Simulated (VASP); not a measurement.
Runs of VASP 6.6.1 on Cu5C2. The cell holds a slab with vacuum, 7 atoms: a = 2.556 Å, b = 2.556 Å, c = 23.948 Å, α = 90.00°, β = 90.00°, γ = 120.00°. The cell was built by a generator and needn't be a form met in nature.

```tsv
level	potentials or basis	gap on the mesh (eV)	largest force (eV/Å)
PBE	VASP PAW PBE potentials, release 64 (Cu, C)	none	0.28
PBE+D4	VASP PAW PBE potentials, release 64 (Cu, C)	none	0.34
PBE+TS	VASP PAW PBE potentials, release 64 (Cu, C)	none	(a)
PBE+D3(BJ)	VASP PAW PBE potentials, release 64 (Cu, C)	none	(b)
LDA	VASP PAW LDA potentials, release 64 (Cu, C)	none	0.52
```

Alike in all rows: task single point; no spin polarisation; cell as given; k mesh 12 × 12 × 1; cutoff (eV) 520; smearing fermi-dirac 0.05 eV.

Question: Fill in the values left out.

Answer: (a) 0.46; (b) 0.44.

Caveats: atom-pairwise D2, TS and ULG terms overbind metals (some runs).

A k mesh can miss the band edges.

A gap of «none» marks a metal or a gap under the smearing width.

Not every run made on this cell is shown here.

Time and hardware: 5 timed runs behind this (inputs of 7 atoms) took 1.8 to 3.1 min of wall time each (median 2.2 min), on one MPI rank of Intel Xeon 6975P-C (Granite Rapids). The hosts were shared, so the times are rough.
